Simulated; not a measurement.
The elements of this relaxed trial crystal are hidden behind letters.

```
lattice vectors (Å)
   3.9167    0.0000    0.0000
   0.0000    3.9167    0.0000
   0.0000    0.0000    7.5314
fractional positions
X 0.0000 0.5000 0.2662
X 0.0000 0.5000 0.7338
X 0.5000 0.0000 0.2662
X 0.5000 0.0000 0.7338
X 0.0000 0.0000 0.0000
Z 0.0000 0.0000 0.5000
Z 0.5000 0.5000 0.0000
Z 0.5000 0.5000 0.5000
```

Computed with DFT PBE, scalar-relativistic, plane waves, PAW. Plane waves to 420 eV, an 8×8×4 mesh through Γ for the 8-atom cell and 0.10 eV Gaussian smearing; no spin polarisation.

| Item | Value |
| --- | --- |
| Space group | P4/mmm (No. 123) |
| Conventional cell | a = 3.917 Å, c = 7.531 Å |
| Volume per atom | 14.44 Å³ |
| Density | 4.68 g/cm³ |
| Formation energy | −0.09 eV/atom |
| Gap on the 8×8×4 mesh of the 8-atom cell | 0 eV (a metal) |

Energies are uncorrected and count from the elements' standard states at the same level.

Task: X is a p-block element of period 3 and Z is a d-block element of period 4. Which elements are they?

Result: X = Al, Z = Cu, so the formula is Al5Cu3. Density times volume gives a mean mass of 4.68 × 14.44/1.6605 = 40.7 u per atom, and this set has 40.7 u. Al on a site of symmetry 2mm has 4 Cu at 2.63 Å, 6 Al at 2.77–2.80 Å and 2 Cu at 2.80 Å; Al on a site of symmetry 4/mmm has 4 Cu at 2.77 Å and 8 Al at 2.80 Å; Cu on its first site is surrounded by 8 Al at 2.63 Å and 4 Cu at 2.77 Å; 2 more sites not described. Other sets within the hints have nearly the same mass, so mass alone doesn't settle it; this one was computed.

A structure relaxed within its symmetry needn't be a true minimum. Another cell of the same search, in R-3m, lies 102 meV/atom lower, so this cell isn't the stable form at this level.

Run times: 3 of the runs behind this (PBE cell relaxation; inputs of 8 atoms) needed 23 s to 4.4 min of wall time each, on one thread of Arm Neoverse V2. Launch command: `dft run input.yaml --threads 1 --pin off --max-ram 2560MiB --backend cpu --events-out ev --progress --plain --runs-dir out`. The hosts were shared, and the program was a development build.
